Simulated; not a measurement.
A MoS₂ bilayer, stacking AA, relaxed with r2SCAN+rVV10: 3 runs, each a calculation of independent-particle optics. In-plane lattice: a = 3.172 Å, b = 3.172 Å, γ = 120.0°; thickness between the outer nuclei 9.94 Å. Mo is surrounded by 6 S at 2.40 Å; S is surrounded by 3 Mo at 2.40 Å. Simulation only: spin-unpolarised, and no claim that this is the phase found in nature.

```xyz
6
Lattice="3.1715 0.0000 0.0000 -1.5858 2.7466 0.0000 0.0000 0.0000 43.3800" Properties=species:S:1:pos:R:3 pbc="T T F"
Mo    0.0000    1.8311   10.5860
S     1.5858    0.9155   12.1421
S     1.5858    0.9155    9.0301
Mo    0.0000    1.8311   17.4140
S     1.5858    0.9155   18.9699
S     1.5858    0.9155   15.8579
```
Periodic in the plane only; c spans the vacuum.

On meshes this coarse, single peaks can be features of the mesh. No local fields, no excitons; the zone sum runs over the cells of the mesh, and ε∞ includes the bands left out of the spectrum. Up to four peaks are listed, those above 15 % of the tallest and inside the complete range; the four can differ from row to row.

```
functional  k mesh  broadening (eV)    scissors (eV)  range (eV)  direct gap on the mesh before scissors (eV)  ε∞ xx  ε∞ yy  ε∞ zz  complete up to (eV)  tallest peaks of mean ε₂ (eV)
       PBE   9×9×1              0.1             0.00        0–13                                         1.69   5.22   5.22   3.15                 13.0            2.80 3.35 3.75 4.35
    r2SCAN   9×9×1              0.1             0.00        0–13                                         1.80   4.90   4.90   2.99                 13.0            2.95 3.55 4.05 4.65
       PBE   9×9×1              0.1  0.47 (to HSE06)        0–13                                         1.69   4.73   4.73   3.00                 13.0            3.25 3.80 4.20 4.85
```

A sheet's ε refers to the whole height of the cell: ε − 1 falls as one over that height, zz lacks the depolarisation, and means are over the plane.

The fundamental gap is indirect (1.44 eV with PBE on 9×9×1); the table holds the direct one.

The runs are scalar-relativistic, without spin-orbit coupling.

Time and hardware: 3 timed runs behind this (inputs of 6 atoms) needed 51 to 93 s of wall time each, on 4 threads of Arm Neoverse V2. Launch command: `dft run input.yaml --threads 4 --pin off --max-ram 5529MiB --backend cpu --events-out ev --progress --plain --runs-dir out`. The hosts were shared, so the times are rough. The program was a development build.
